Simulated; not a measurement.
Input

```yaml
crystal:
  lattice:
    - [4.9688491986, 0.0, 0.0]
    - [0.0, 4.9688491986, 0.0]
    - [0.0, 0.0, 4.9688491986]
  atoms:
    - { symbol: Rb, position: [0.0, 0.0, 0.0] }
hamiltonian:
  xc: blyp
  pseudopotentials:
    kind: paw
    paw:
      Rb: "pseudopotentials/Rb.paw"
basis:
  ecutwfc: 420
  fft_grid_basis: typed
kpoints:
  mp_grid: { grid: [8, 8, 8], shift: [0, 0, 0] }
magnetization:
  spin_polarized: false
scf:
  occupations: { method: fermi_dirac, width: 0.1 }
  lower_state_search: "off"
output:
  stress: true
```

Terminal output

```
Engine: dft, x86_64-unknown-linux-gnu
Pseudopotentials: kind: paw
Pseudopotential: Rb, paw, valence charge 9, recommended cutoff 420 eV (normal) 
Functional definition: BLYP
  parameter beta = 0.0042
  parameter a = 0.04918
  parameter b = 0.132
  parameter c = 0.2533
  parameter d = 0.349
  exchange = b88_x(beta = beta)
  correlation = lyp_c(a = a, b = b, c = c, d = d)
Crystal: 1 atoms, lattice volume = 122.678 Å³
Basis set: ecut = 420 eV, 2373 PW (Γ), exchange–correlation on 72×72×72 points (8 copies of the dense FFT grid, shifted against one another)
Bands: 9, of which v1, the nominal top of the filled ones, is band 5 counted from 1 (4 counted from 0)
Symmetry: 48 space group operations
Space group: Pm-3m (ITA 221), of the structure as read, at distance tolerance 5.0e-5 Å
k-points: 35 of 512
Non-local potential: Rb, projectors of the file, l = 0: 3, l = 1: 2, l = 2: 2
PAW form: soft (Blöchl's): semilocal exchange-correlation on the pseudo side does not see the compensation charge
PAW frozen core: Rb, regenerated for the run's functional, and the local potential with it (the file was generated under x = pbe(κ = 0.804, μ = 0.2195149727645171), c = pbe(β = 0.06672455060314922))
PAW one-centre angular grid: Rb, 110 points (default); XC on 64 Gauss nodes
Initial density: superposition of atomic densities (neutral atoms: chi_scale 0, normalization atom), corrected by the library's trained network
Initial wavefunctions: pseudopotential atomic-orbital guess
Functional: x = b88, c = lyp
SCF iter   1: F=—  HF=-3279.584379 eV  |F-HF|=—  |Δ(HF+E_count)|=         —  Δρ=1.99e-3  dr2=7.76e-3  ethr=1.77e-3  ⟨swp⟩=8.0  Hψ=2596  notcnv=0
SCF iter   2: F=—  HF=-3279.586556 eV  |F-HF|=—  |Δ(HF+E_count)|=   2.18e-3  Δρ=1.25e-3  dr2=4.89e-3  ethr=8.62e-5  ⟨swp⟩=1.4  Hψ=620  notcnv=0
SCF iter   3: F=—  HF=-3279.590461 eV  |F-HF|=—  |Δ(HF+E_count)|=   3.91e-3  Δρ=4.41e-4  dr2=1.01e-3  ethr=5.43e-5  ⟨swp⟩=2.0  Hψ=375  notcnv=0
SCF iter   4: F=—  HF=-3279.592265 eV  |F-HF|=—  |Δ(HF+E_count)|=   1.80e-3  Δρ=1.44e-4  dr2=2.82e-5  ethr=1.13e-5  ⟨swp⟩=1.9  Hψ=372  notcnv=0
SCF iter   5: F=—  HF=-3279.592277 eV  |F-HF|=—  |Δ(HF+E_count)|=   1.24e-5  Δρ=1.83e-5  dr2=6.86e-7  ethr=3.13e-7  ⟨swp⟩=2.0  Hψ=481  notcnv=0
SCF iter   6: F=-3279.592286 eV  HF=-3279.592286 eV  |F-HF|=3.59e-7  |Δ(HF+E_count)|=   8.44e-6  Δρ=5.72e-6  dr2=7.73e-8  ethr=1.11e-9  ⟨swp⟩=5.9  Hψ=1110  notcnv=0
SCF 1 converged in 6 iterations: F = -3279.592286 eV  dr2 = 7.73e-8
SCF converged after 6 iterations
Free energy (F): -3279.592286 eV
Harris-Foulkes:  -3279.592286 eV  (|F-HF|=3.59e-7)
Internal energy: -3279.561707 eV  (E = F + TS)
E sigma→0 (E₀):  -3279.576997 eV
Entropy (-TS):   -0.030579 eV (-30.579 meV/atom)
Fermi energy:    1.249205 eV
--- Per-component energies (eV) ---
  E_band       = -127.551139
  E_kinetic    = 190.071330
  E_local      = -781.302598  (includes V_loc(G=0)·N_el)
  E_nonlocal   = 174.769662
  E_hartree    = 229.257284
  E_xc         = -127.089360
  E_vxc        = -132.136319  (∫ρ·V_xc dr)
  E_paw        = -2632.336579  (= ΣΔE_a)
  E_vpaw       = -37.462465  (= ΣTr[D̂ρ^β])
  E_aug_tail   = -0.000001  (compensation charges beyond the density's cutoff)
  E_ewald      = -333.008929
  E_core_change = 0.077485  (= ΣΔE_core)
  E_smearing   = -0.030579  (= −TS)
  E_closure    = 0.000000  (closes the sum)
  Σ components = -3279.592286   (vs F -3279.592286, Δ=0.00e0)
--- Stress (GPa, compression-positive) ---
       -0.123713      -0.000000       0.000000
        0.000000      -0.123713       0.000000
        0.000000       0.000000      -0.123713
  P = ⅓ Tr σ = -0.1237 GPa (-1.237 kbar)
```

The BLYP equation of state behind this took 0.83 s on 2 threads of Intel Xeon Platinum 8559C (Emerald Rapids). The host was shared, and the program was a development build.
